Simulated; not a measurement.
# LaSi: pressure and energy above given cell against volume ratio

Plane-wave density functional theory, PAW datasets, Gaussian smearing 0.05 eV: equation of state, the given zero-pressure cell scaled in volume with shape and atoms relaxed. The results are calculated, by an electronic-structure code.

The cell before it is scaled or strained (space group Pnma, No. 62):
```
CELL_PARAMETERS angstrom
8.59710 0.00000 0.00000
0.00000 4.09450 0.00000
0.00000 0.00000 6.15830
ATOMIC_POSITIONS crystal
La 0.81990 0.25000 0.11430
La 0.31990 0.25000 0.38570
La 0.18010 0.75000 0.88570
La 0.68010 0.75000 0.61430
Si 0.96540 0.25000 0.61810
Si 0.46540 0.25000 0.88190
Si 0.03460 0.75000 0.38190
Si 0.53460 0.75000 0.11810
```

Settings of every row: functional BLYP; exact exchange fraction 0; fraction rule fixed; exchange screening 0 Å⁻¹; dispersion none; spin treatment none; moment partition spheres; spin axis none; wave cutoff 420 eV; k mesh 4x6x4.

Atom hubbard u: 0 on all atoms.

Limits: no spin-orbit coupling, which matters for these elements.

| row | volume ratio | V (Å³/atom) | pressure (GPa) | energy above given cell (meV per atom) |
| --- | --- | --- | --- | --- |
| 1 | 0.96 | 26.013 | 2.68 | 8.72 |
| 2 | 0.98 | 26.555 | ? | ? |
| 3 | 1 | 27.097 | 0 | 0 |
| 4 | 1.02 | 27.639 | -1.15 | 2 |
| 5 | 1.04 | 28.181 | -2.18 | 7.67 |

Question: what pressure and energy above given cell should row 2 give?

Worked fit of pressure. Take u = (V_r/V)^(2/3) − 1 with V_r = 27.368 Å³ an atom, which is twice the finite (Eulerian) strain; such expansions in the strain, on which the Birch-Murnaghan equation of state is built, carry the rest volume and the bulk modulus. The shown rows have u = 0.03443, 0.00666, -0.00655, -0.01933. Least squares give pressure = −0.59 + 86.85 × u + 236 × u² GPa; a straight line predicts inner rows, each left out in turn, worse (root mean square 0.1 against 0.0028 GPa). All shown rows lie on it to the printed digit. The pressure vanishes at u = 0.0067, or V = 27.1 Å³ an atom, and there the bulk modulus with shape and atoms relaxed is B = −V dP/dV = (2/3)(1 + u) dP/du = 60.4 GPa. The withheld row has u = 0.02031, so the fit gives −0.59 + 86.85 × (0.02031) + 236 × (0.02031)² = 1.27 GPa.

The calculation gave 1.27 GPa. The fit meets it to the printed digit.

Worked fit of energy above given cell. Take u = (V_r/V)^(2/3) − 1 with V_r = 27.368 Å³ an atom, which is twice the finite (Eulerian) strain; such expansions in the strain, on which the Birch-Murnaghan equation of state is built, carry the rest volume and the bulk modulus. The shown rows have u = 0.03443, 0.00666, -0.00655, -0.01933. Least squares give energy above given cell = 0.513 − 151.53 × u + 11323.5 × u² meV per atom; a straight line predicts inner rows, each left out in turn, worse (root mean square 5 against 0.017 meV per atom). The rows lie off it by 0.00, -0.01, 0.01, 0.00. Its lowest point lies at u = 0.0067, or V = 27.1 Å³ an atom, and the curvature there gives the bulk modulus with shape and atoms relaxed, B = (4/9)(1 + u)² E″(u)/V = 60.3 GPa. The withheld row has u = 0.02031, so the fit gives 0.513 − 151.53 × (0.02031) + 11323.5 × (0.02031)² = 2.11 meV per atom.

The calculation gave 2.08 meV per atom. The fit lies 0.03 meV per atom (1.4 % of the value, 0.34 % of the column's range) above it; its largest miss of a shown row is 0.01 meV per atom.

Run times: 5 of the runs behind this (BLYP fixed-volume relaxation; inputs of 8 atoms) needed 6.6 to 13 s of wall time each (median 12 s), on 8 threads of Arm Neoverse V2. Launch command: `dft run input.yaml --threads 8 --pin off --max-ram 12288MiB --backend cpu --events-out ev --progress --plain --runs-dir out`. The hosts were shared, so the times are rough. The program was a development build.
